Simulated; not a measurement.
Relaxed sheet of SiC (a trial structure of the honeycomb type), cell area A = 8.275 Å²:

```
CELL_PARAMETERS angstrom
3.09121 0.00000 0.00000
-1.54561 2.67707 0.00000
0.00000 0.00000 28.00000
ATOMIC_POSITIONS crystal
C 0.33333 0.66667 0.50000
Si 0.66667 0.33333 0.50000
```

Method: DFT PBE+D3(BJ), scalar-relativistic, plane waves, PAW. Settings: cutoff 420 eV, Γ-centred mesh 9×9×1 on the computed 2-atom cell, Gaussian smearing of 0.02 eV; no spin polarisation. No periodic images along c.

Under biaxial strain, atoms relaxed, stress positive in compression; ΔE is the free energy at this smearing, of which the stress is the derivative:

```
strain (%)  σxx (N/m)  σyy (N/m)  ΔE (meV/cell) thickness (Å)
        -2      5.175      5.175          50.77          0.000
        +2     -4.060     -4.060          44.29          0.000
```

Problem. Which in-plane elastic constants follow from the stresses?

Solution. With εxx = εyy = ε the tension along x is (C11 + C12)ε. The central difference gives C11 + C12 = (5.175 − (-4.060))/0.04 = 230.9 N/m and C22 + C12 = 230.9 N/m. The layer modulus for a change of area, (C11 + C22 + 2C12)/4, is 115.4 N/m.

Problem. Do the energies agree?

Solution. The second difference [ΔE(−ε) + ΔE(+ε)]/(A·ε²) = (50.77 + 44.29) meV/(8.275 Å² × 0.0004) × 16.02 N/m per eV/Å² = 460.1 N/m should equal C11 + C22 + 2C12 = 461.7 N/m; they differ by 0.4 %, so the two routes agree. The stress in compression and in tension differ in size because of the third-order constants.

The layer modulus of 115.4 N/m measures resistance to a change of area, which in a flat honeycomb sheet means stretching or shortening every Si–C bond alike. The stiffness comes mainly from the σ framework of sp² hybrids, with a smaller contribution from π bonding. The latter is polarised towards the more electronegative carbon and weakened by the poorer sideways overlap of the diffuse Si 3p orbital. This is why such a sheet is expected to be softer than graphene, whose bonds are shorter and stronger.

The larger stress in compression, 5.175 against 4.060 N/m in magnitude, reflects the anharmonicity of the bond: repulsion rises steeply as the atoms approach, while the restoring force weakens as they separate. The energies show the same asymmetry. Equal biaxial strain leaves the balance between C11 and C12, and hence the shear stiffness, undetermined. The zero thickness under compression doesn't demonstrate resistance to buckling, since in an exactly flat starting structure mirror symmetry cancels the out-of-plane forces.

Wall-clock times with 2 atoms in the input, where recorded: PBE+D3(BJ) relaxation (5 runs), 7.3 to 8 s each; PBE+D3(BJ) cell relaxation, 9.1 s. They ran on one thread (processor not recorded). The times give a sense of scale, and aren't a controlled comparison. The program was a development build.
